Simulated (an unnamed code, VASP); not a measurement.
Two plane-wave programs on SnS

File INCAR:

```
PREC     = Accurate       # precision mode
ENCUT    = 520            # plane-wave cutoff, eV
EDIFF    = 1E-6           # SCF threshold, eV
ISMEAR   = 0              # smearing method
SIGMA    = 0.01           # smearing width, eV
LREAL    = F              # projectors in reciprocal space
LASPH    = T              # aspherical terms in the spheres
NELM     = 80             # most SCF steps
ALGO     = Fast           # electronic algorithm
ISIF     = 2              # what is computed and relaxed
LWAVE    = F              # write WAVECAR
LCHARG   = F              # write CHGCAR
GGA      = PE             # functional
NBANDS   = 17             # bands
```

File KPOINTS:

```
Automatic mesh
0
Gamma
  6 6 6
```

The input POSCAR:

```
SnS
1.0
    0.0000000000      2.9035652039      2.9035652039
    2.9035652039      0.0000000000      2.9035652039
    2.9035652039      2.9035652039      0.0000000000
Sn S
1 1
Direct
    0.0000000000      0.0000000000      0.0000000000
    0.5000000000      0.5000000000      0.5000000000
```

Input for the unnamed code:

```yaml
crystal:
  lattice:
    - [0.0, 2.9035652039, 2.9035652039]
    - [2.9035652039, 0.0, 2.9035652039]
    - [2.9035652039, 2.9035652039, 0.0]
  atoms:
    - { symbol: Sn, position: [0.0, 0.0, 0.0] }
    - { symbol: S, position: [0.5, 0.5, 0.5] }
kpoints:
  mp_grid: { grid: [6, 6, 6] }
hamiltonian:
  xc: pbe
scf:
  occupations: { method: fixed }
  n_extra_bands: 4
output:
  forces: true
  stress: true
  eigenvalues: true
```

The cell was built by a generator and needn't be a form met in nature.

Alike in both runs: task single point; functional PBE; k mesh 6 × 6 × 6; no spin polarisation.

|  | VASP | unnamed code |
| --- | --- | --- |
| version | VASP 6.6.1 | unnamed code |
| potentials or method | VASP PAW PBE potentials, release 64 (Sn_d, S) | plane waves, PAW |
| plane-wave cutoff (eV) | 520 | 420 |
| occupations | gaussian, width 0.01 eV | fixed |
| valence electrons in the cell | 20 | 20 |

|  | VASP | unnamed code | unnamed code less VASP |
| --- | --- | --- | --- |
| gap on the k mesh at the Fermi level (eV) | 0.61 | 0.61 | +0.001 |
| pressure (GPa) | 0.7 | 0.7 | +0.06 |

Caveats: spin-orbit coupling is left out, which moves the levels of the heavy elements. A k mesh can miss the band edges.

Time and hardware:

- unnamed code: 1.8 s of wall time on 4 threads (processor not recorded), started by `dft run input.yaml --threads 4 --pin off --max-ram 3686MiB --backend cpu --events-out ev --progress --plain --runs-dir out`.

Each run was timed once on a shared host, so it is rough. A time includes anything else that the run computed. The unnamed code was a development build. These times show the scale of the cost.
